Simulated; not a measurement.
## LiNdSi: relaxed-ion elastic tensor

Method: DFT PBE, scalar-relativistic, plane waves, PAW, and for the lanthanide a 4f-in-core norm-conserving potential. Cutoff 660 eV, 12×12×6 k-points (Γ-centred), Fermi-Dirac smearing of 0.15 eV. No spin polarisation.

The cell, relaxed at this level:
```
Li Nd Si
1.0
     4.46430    0.00000    0.00000
    -2.23215    3.86620    0.00000
     0.00000    0.00000    7.50811
Li Nd Si
2 2 2
Direct
  0.66667 0.33333 0.25000
  0.33333 0.66667 0.75000
  0.00000 0.00000 0.50000
  0.00000 0.00000 0.00000
  0.33333 0.66667 0.25000
  0.66667 0.33333 0.75000
```

The structure comes from a generated guess, relaxed at this level; another structure or a mixture of phases may lie lower. In a metal, frequencies and elastic constants depend on the k mesh and the smearing, soft modes and shear constants most.

Task: Give the relaxed-ion elastic constants (GPa, Voigt order xx yy zz yz xz xy, on the Cartesian axes of the cell above).

Result:
```
125.4  27.1  36.8   0.0   0.0   0.0
 27.1 125.4  36.8   0.0   0.0   0.0
 36.8  36.8  93.3   0.0   0.0   0.0
  0.0   0.0   0.0  51.8   0.0   0.0
  0.0   0.0   0.0   0.0  51.8   0.0
  0.0   0.0   0.0   0.0   0.0  49.2
```

Task: Is the crystal stable against homogeneous strain?

Result: Yes: the least eigenvalue of the tensor is 49.2 GPa.

Task: And the moduli of a polycrystal (Hill averages)?

Result: B = 60 GPa, G = 46 GPa, E = 110 GPa, ν = 0.20.

The lanthanide is trivalent by construction, without f bands, f moments or other valences.

Time and hardware: the PBE elastic-constant run behind this (6 atoms in its input) took 24 min of wall time on one thread of Intel Xeon at 2.7 GHz, with a peak memory of 1.4 GiB. The command was `dft run input.yaml --threads 1 --pin off --max-ram 2560MiB --backend cpu --events-out ev --progress --plain --runs-dir out`. The host was shared with other jobs. The program was a development build.
